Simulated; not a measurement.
## What DFT gives for SrZrO3

```
CELL_PARAMETERS angstrom
4.12355 0.00000 0.00000
0.00000 4.12355 0.00000
0.00000 0.00000 4.12355
ATOMIC_POSITIONS crystal
Sr 0.00000 0.00000 0.00000
Zr 0.50000 0.50000 0.50000
O 0.50000 0.50000 0.00000
O 0.00000 0.50000 0.50000
O 0.50000 0.00000 0.50000
```

The numbers come from plane-wave PAW DFT: PBE, no spin polarisation, 420 eV, 6×6×6 Γ-centred k points, gaussian occupations (width 0.0722 eV). Nothing was relaxed.

Electronic structure: The gap is 3.40 eV, indirect (the least direct gap found is 3.67 eV). A semilocal functional usually gives too small a gap.
Formation energy: -3.23 eV an atom against the elements' usual phases (free molecules for gases, crystals otherwise, with no correction for O₂ or N₂), so it is bound against them; other compounds may still compete. Relaxing would lower it.
Forces: The forces vanish by the symmetry of the sites.
Stress: The pressure is 5.8 GPa (compression positive), so with the atoms held at these fractions the cell would first expand.
Band edges: Within 0.7 eV of the edges, the states project mainly on O p (96 %) below the gap and on Zr d (87 %) above it.

Origin: a known structure type with other elements, at an estimated volume, so it need not be a known compound.

The run behind this (5 atoms in its input) took 40 s (wall time) on one thread (processor not recorded). The program was a development build.
